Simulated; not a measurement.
Relaxed sheet of GdTeCl:

```
CELL_PARAMETERS angstrom
4.07058 0.00000 0.00000
-2.03529 3.52523 0.00000
0.00000 0.00000 32.00000
ATOMIC_POSITIONS crystal
Gd 0.00000 0.00000 0.49872
Te 0.33333 0.66667 0.55673
Cl 0.33333 0.66667 0.44455
```

Method: DFT PBE+U+D3(BJ), scalar-relativistic, plane waves, PAW. Settings: cutoff 420 eV, Γ-centred mesh 9×9×1 on the computed 3-atom cell, Gaussian smearing of 0.02 eV; U_eff Gd 6.00 eV on the f shells (Löwdin-orthogonalised atomic orbitals); collinear spin with starting moments 7.7 0.0 0.0 μB. The sheet is isolated along c (Coulomb cut-off).

Atoms relax at each strain; gaps are the least on the k mesh and, where one was run, the band path; stress is positive in compression. Unstrained, the thickness is 3.590 Å; its gap was read on the k mesh alone and doesn't compare with the rows, so it is left out.

Q: How does it respond to biaxial strain?

A: 
```csv
strain (%),ΔE (meV/cell),σxx (N/m),σyy (N/m),gap,thickness (Å)
-4,84.4,2.55,2.55,0.55 eV,3.679
-2,20.2,1.19,1.19,0.80 eV,3.632
+2,19.5,-1.05,-1.05,1.24 eV,3.551
+4,74.9,-1.93,-1.93,1.43 eV,3.515
+7,217.1,-3.04,-3.04,1.66 eV,3.468
```

The state reached may not be the lowest one. Spin-orbit coupling is left out, which matters for the bands of heavy elements. The sheet is a generated trial structure of the 1H type, which may not exist. Gaps are read on the k points sampled, so a band crossing between them can be missed.

The stresses at ±2 % give slopes of 56 (xx) and 56 N/m (yy), which are C11 + C12 and C22 + C12 of the sheet. The energy agrees: (ΔE₊ + ΔE₋)/(ε²·A) with A = 14.35 Å² is 111 N/m, against their sum of 112 N/m.

Wall time of the runs with 3 atoms in the input, where recorded: PBE+U+D3(BJ) cell relaxation, 27 s; PBE+U+D3(BJ) relaxation (5 runs), 41 to 57 s each. They ran on 4 threads of Arm Neoverse V2. Launch command: `dft run input.yaml --threads 4 --pin off --max-ram 10240MiB --backend cpu --events-out ev --progress --plain --runs-dir out`. The times give a sense of scale, and aren't a controlled comparison. The hosts were shared, so the times are rough. The program was a development build.
